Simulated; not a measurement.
# Two states of CoHOF

```yaml
crystal:
  lattice:
    - [5.19220, 0.00000, 0.00000]
    - [0.00000, 6.24513, 0.00000]
    - [-1.93388, 0.00000, 4.57815]
  atoms:
    - { symbol: F, position: [0.37210, 0.38357, 0.73810] }
    - { symbol: F, position: [0.12790, 0.88357, 0.26190] }
    - { symbol: F, position: [0.62790, 0.61643, 0.26190] }
    - { symbol: F, position: [0.87210, 0.11643, 0.73810] }
    - { symbol: Co, position: [0.25725, 0.12250, 0.99112] }
    - { symbol: Co, position: [0.24275, 0.62250, 0.00888] }
    - { symbol: Co, position: [0.74275, 0.87750, 0.00888] }
    - { symbol: Co, position: [0.75725, 0.37750, 0.99112] }
    - { symbol: O, position: [0.16110, 0.36452, 0.17830] }
    - { symbol: O, position: [0.33890, 0.86452, 0.82170] }
    - { symbol: O, position: [0.83890, 0.63548, 0.82170] }
    - { symbol: O, position: [0.66110, 0.13548, 0.17830] }
    - { symbol: H, position: [0.20872, 0.37030, 0.38311] }
    - { symbol: H, position: [0.29128, 0.87030, 0.61689] }
    - { symbol: H, position: [0.79128, 0.62970, 0.61689] }
    - { symbol: H, position: [0.70872, 0.12970, 0.38311] }
```

Level: PBE, with U_eff = 5.28 eV on Co d (all-electron-ortho-atomic projectors); 420 eV; 4×3×4 Γ-centred mesh; fermi-dirac occupations (width 0.1 eV); the program, fixed geometry.

State A: Co5 up, Co6 up, Co7 down, Co8 down (collinear spin). State B: Co5 down, Co6 up, Co7 down, Co8 up (collinear spin).

Q: Compare the two self-consistent states.

A: They are level within 1 meV an atom.

```json
{"state": "A", "free energy (meV/atom)": "0.9", "largest moment in a small sphere (μB)": "2.50", "net moment (μB/cell)": "0.00", "gap on mesh (eV)": "3.22", "pressure (GPa)": "23.6", "largest force (eV/Å)": "1.85"}
{"state": "B", "free energy (meV/atom)": "0.0", "largest moment in a small sphere (μB)": "2.50", "net moment (μB/cell)": "0.00", "gap on mesh (eV)": "3.32", "pressure (GPa)": "23.6", "largest force (eV/Å)": "1.85"}
```

Origin: a known structure type with other elements, at an estimated volume, so it need not be a known compound. Caveats: an odd or shifted mesh can miss the band edges, so this level's true gap may be smaller; atoms or cell far from equilibrium; gaps of Fe, Co and Ni magnets come out low on these datasets.

Run times: of two timed runs behind this (inputs of 16 atoms), the shorter took 3 min of wall time and the longer 4.2 min, on 2 threads (processor not recorded). The program was a development build.
